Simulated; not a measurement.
## Optical constants of CuSiP

Theory: DFT PBE, scalar-relativistic, plane waves, PAW. Cutoff 420 eV, 9×9×9 k-points (Γ-centred), Gaussian smearing of 0.01 eV. No spin polarisation.

Equilibrium structure at this level:
```
Si Cu P
1.0
     1.74959    1.01013    5.56233
    -1.74959    1.01013    5.56233
     0.00000   -2.02025    5.56233
Si Cu P
1 1 1
Direct
  0.72919 0.72919 0.72919
  0.86496 0.86496 0.86496
  0.99855 0.99855 0.99855
```

This structure is a trial: an element of a database structure was replaced and the cell relaxed, so another structure or a mixture of phases may lie lower.

Independent-particle response (no local fields, no excitons) on a 15×15×15 mesh, broadened by 0.1 eV. Light polarised along z. The bands above those solved add 0.10 to ε₁ at zero frequency; that share is added as a constant.

Problem. Tabulate ε₁ and ε₂ against photon energy.

Solution.
```tsv
E (eV)	ε₁	ε₂
0.2	12.77	0.00
0.7	13.41	0.00
1.2	15.21	1.20
1.7	16.62	2.21
2.2	20.89	8.81
2.7	16.86	12.16
3.2	8.94	21.89
3.7	2.13	16.81
4.2	2.56	11.35
4.7	-0.79	12.88
5.2	-0.02	10.31
5.7	-1.39	9.09
6.2	-3.41	9.45
6.7	-5.09	7.06
7.2	-4.34	4.97
7.7	-3.55	3.92
8.2	-2.87	3.04
```

Problem. Where is the highest local maximum of ε₂ between 0.3 and 9 eV?

Solution. At 3.1 eV, where ε₂ = 22.1.

Problem. How do the static value and the gaps compare?

Solution. ε₁(0) = 12.72; on the self-consistent k mesh the Kohn–Sham gap is 0.85 eV and the least direct gap 1.10 eV.

Time and hardware: the PBE single point behind this (3 atoms in its input) took 3.3 min of wall time on one thread (processor not recorded). The program was a development build.
